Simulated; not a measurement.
All cells: G0W0@PBE, full frequency by contour deformation, hard PAW set made for 700 eV, band sums completed; response cutoff 200 eV, empty bands to 110 eV before completion, primitive cells on a 4×4×4 mesh, no spin-orbit coupling. Band edges are those of the mesh. The build that completes the sums treats q → 0 its own way. The mesh is coarse, the sums aren't at the basis limit and many cells are compressed or hypothetical, so the values aren't those of the ambient crystals.

**Question.** Order these cells by the G0W0 gap between the Kohn-Sham band edges, smallest first.
A.
```
CELL_PARAMETERS angstrom
0.00000 2.22915 2.22915
2.22915 0.00000 2.22915
2.22915 2.22915 0.00000
ATOMIC_POSITIONS crystal
O 0.00000 0.00000 0.00000
Li 0.25000 0.25000 0.25000
Li 0.75000 0.75000 0.75000
```
B.
```
CELL_PARAMETERS angstrom
0.00000 2.46558 2.46558
2.46558 0.00000 2.46558
2.46558 2.46558 0.00000
ATOMIC_POSITIONS crystal
Hf 0.00000 0.00000 0.00000
O 0.25000 0.25000 0.25000
O 0.75000 0.75000 0.75000
```
C.
```
Mg O
1.0
     0.00000    2.03133    2.03133
     2.03133    0.00000    2.03133
     2.03133    2.03133    0.00000
Mg O
1 1
Direct
  0.00000 0.00000 0.00000
  0.50000 0.50000 0.50000
```
D.
```
Mg S
1.0
     0.00000    2.58000    2.58000
     2.58000    0.00000    2.58000
     2.58000    2.58000    0.00000
Mg S
1 1
Direct
  0.00000 0.00000 0.00000
  0.50000 0.50000 0.50000
```
E.
```cif
data_structure
_symmetry_space_group_name_H-M 'P 1'
_symmetry_Int_Tables_number 1
_cell_length_a 3.8000
_cell_length_b 3.8000
_cell_length_c 3.8000
_cell_angle_alpha 90.000
_cell_angle_beta 90.000
_cell_angle_gamma 90.000
_cell_volume 54.87
loop_
_atom_site_label
_atom_site_type_symbol
_atom_site_fract_x
_atom_site_fract_y
_atom_site_fract_z
_atom_site_occupancy
Tl1 Tl 0.00000 0.00000 0.00000 1
Cl1 Cl 0.50000 0.50000 0.50000 1
```

**Answer.** E (3.36 eV), D (4.42 eV), B (5.80 eV), A (8.16 eV), C (8.97 eV).

This ran on a trial build of the method. Model cells at fixed atoms, which needn't be the relaxed known crystals.
